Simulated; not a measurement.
# Calculated O-17 NMR of the central transition for BiPO4

Cell: a refined structure from the COD, ions relaxed with PBE at fixed cell.

Space group P2_1/m (No. 11); a = 4.7090, b = 7.0730, c = 4.8710 Å, β = 96.24°.

| site | Wyckoff | site symmetry | x | y | z |
| --- | --- | --- | --- | --- | --- |
| Bi | 2e | m | 0.1578 | 0.7500 | 0.1355 |
| P | 2e | m | 0.3199 | 0.2500 | 0.3702 |
| O5 | 2e | m | 0.2592 | 0.2500 | 0.6782 |
| O7 | 2e | m | 0.3519 | 0.7500 | 0.6233 |
| O9 | 4f | 1 | 0.1802 | 0.4210 | 0.2060 |

One atom of each set is listed.

The numbers come from a DFT calculation (r2SCAN, plane waves and PAW, scalar-relativistic, 500 eV cutoff, Γ-centred 5×3×4 k-points, Fermi–Dirac smearing 0.02 eV).

O-17 has I = 5/2 and Q = -25.58 mb (Pyykkö 2018); at 35.2 T its Larmor frequency is ν₀ = 203.3 MHz. Only the quadrupole interaction is simulated: positions count from each site's isotropic chemical shift, and J coupling is left out, as are shift anisotropy and dipolar coupling, which fast spinning averages.

Problem. Simulate the second-order pattern (fast magic-angle spinning, Gaussian broadening 0.05 kHz) of site O9 (1 P at 1.56 Å; also 2 Bi at 2.35–2.49 Å).

Solution. The calculation gives C_Q = -5.65 MHz and η = 0.50, so ν_Q = 0.848 MHz and the centre of gravity lies at -5.03 ppm (-1.02 kHz).

(offset (kHz), height): (-2.580, 0), (-2.494, 1), (-2.409, 8), (-2.324, 8), (-2.239, 9), (-2.154, 9), (-2.069, 9), (-1.983, 11), (-1.898, 26), (-1.813, 30), (-1.728, 32), (-1.643, 35), (-1.558, 39), (-1.472, 45), (-1.387, 75), (-1.302, 100), (-1.217, 74), (-1.132, 67), (-1.047, 66), (-0.961, 68), (-0.876, 73), (-0.791, 93), (-0.706, 85), (-0.621, 66), (-0.536, 57), (-0.450, 52), (-0.365, 48), (-0.280, 44), (-0.195, 42), (-0.110, 30), (-0.024, 1), (0.061, 0)

At O9 V_zz points along its bond to P (within 1°).

The largest force is 0.6 eV/Å, so the atoms aren't at the calculated equilibrium and relaxing them would move these values. Without spin–orbit coupling the gradients at and beside Bi can be off by some per cent, at some sites by more.

The run took 24 s of wall time (24 s of CPU time) and 0.87 GiB at its peak, on 1 thread of Intel Xeon Platinum 8488C (Sapphire Rapids) (x86_64; 4 cores open to the job, memory cap 2.5 GiB, no GPU), a shared host with a load of 0.3 a core.
